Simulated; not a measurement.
Level of theory: DFT PBE, scalar-relativistic, plane waves, PAW. Settings: cutoff 420 eV, Γ-centred meshes spaced at most about 0.3 Å⁻¹, and about 0.25 Å⁻¹ or finer for metals (2π included), Gaussian smearing. No spin polarisation.

Each guess is relaxed in cell and atoms at zero pressure, on a coarse mesh first where it starts far from rest and then on a converged one. The steps can't lower the symmetry of the start, but it can rise. Energies are static (0 K, no zero-point motion).

Two unrelaxed guesses for Sc₃Ta:

A.

```xyz
4
Lattice="4.6620 0.0000 0.0000 0.0000 4.6620 0.0000 0.0000 0.0000 3.7695" Properties=species:S:1:pos:R:3 pbc="T T T"
Sc    2.3310    0.0000    0.0000
Sc    0.0000    2.3310    0.0000
Sc    0.0000    0.0000    1.8848
Ta    2.3310    2.3310    1.8848
```

B.

```xyz
4
Lattice="4.0991 0.0000 0.0000 0.0000 4.0991 0.0000 0.0000 0.0000 4.0991" Properties=species:S:1:pos:R:3 pbc="T T T"
Sc    2.0495    2.0495    0.0000
Sc    2.0495    0.0000    2.0495
Sc    0.0000    2.0495    2.0495
Ta    0.0000    0.0000    0.0000
```

Question: Do they relax into the same structure? If not, which is lower?

Answer: Yes. Both fall into one structure. A: P4/mmm at 20.5 Å³/atom → Pm-3m (Cu3Au (L1_2) type) at 21.9 Å³/atom; B: Pm-3m at 17.2 Å³/atom → Pm-3m (Cu3Au (L1_2) type) at 21.9 Å³/atom. Conventional cell: a = 4.444 Å. Around Sc lie 4 Ta at 3.14 Å and 8 Sc at 3.14 Å; Ta is surrounded by 12 Sc at 3.14 Å.

```
Sc Ta
1.0
     4.44449    0.00000    0.00000
     0.00000    4.44449    0.00000
     0.00000    0.00000    4.44449
Sc Ta
3 1
Cartesian
  2.2222 0.0000 0.0000
  0.0000 2.2222 0.0000
  0.0000 0.0000 2.2222
  2.2222 2.2222 2.2222
```

Ends held by symmetry can be saddle points. This end isn't the lowest form computed: that has the Ni3Sn (D0_19) type, space group P6_3/mmc (No. 194) and lies 47 meV/atom below it. Even the lowest of the cells shown lies +0.18 eV/atom against the elements. Spin–orbit coupling, which can matter for Ta, is left out. Some candidate types were left out of the draw beforehand, so a known form may be missing.
